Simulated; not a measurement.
# An added Cu started as a split pair with a Sn atom in cubic perovskite CsSnBr3, 41 atoms, charge 0

All numbers come from an electronic-structure code (PAW, plane waves, no spin–orbit coupling) at the single k point (¼, ¼, ¼) without its symmetry partners. The atoms were relaxed with PBEsol in a fixed cell; other functionals are single points on those atoms unless said otherwise. The valence top and gap of the host come from its small cell on a dense mesh, with the band extrema sought between the mesh points, lined up by the mean potential, PBEsol gap 0.17 eV, r²SCAN gap 0.41 eV.

Cell: a = 11.500 Å, b = 11.500 Å, c = 11.500 Å, α = 90.00°, β = 90.00°, γ = 90.00°.

Nearest atoms after relaxation, from the placed atom (for vacancies from the middle of the vacant sites): Br at 2.37 Å, Br at 2.38 Å, Br at 2.44 Å, Sn at 2.53 Å.

Chemical potentials μ are those of reference phases of the elements at zero temperature by the same functional (the usual solids, diamond for C, grey Sn, and the molecules H2, N2, O2, F2, Cl2, Br2 and S8).

```csv
functional,E(defect) − E(host) − Σ nμ + q·E_VBM (eV),monopole (eV),alignment (eV),formation energy at E_F = VBM (eV),moment (μB),"wall time, shared host"
PBEsol,2.00,0.00,0.00,2.00,1.0,56 s on NVIDIA GB300 (relaxation)
r²SCAN,2.00,0.00,0.00,2.00,1.0,13 s on NVIDIA GB300
```

r²SCAN one-electron levels near the gap (the ten most localised at most), from the host's valence top:

```csv
level (eV),spin,filling,atoms sharing it,element of the atom with most weight
0.47,down,0.00,4.9,Sn
```

All elements are taken at their own reference at once; growth conditions shift these energies, within the limits that competing phases set.

The ideal cubic host may itself distort, and that gain is in these energies.

One k point and a cell of this size can leave errors of several tenths of an eV in such numbers.
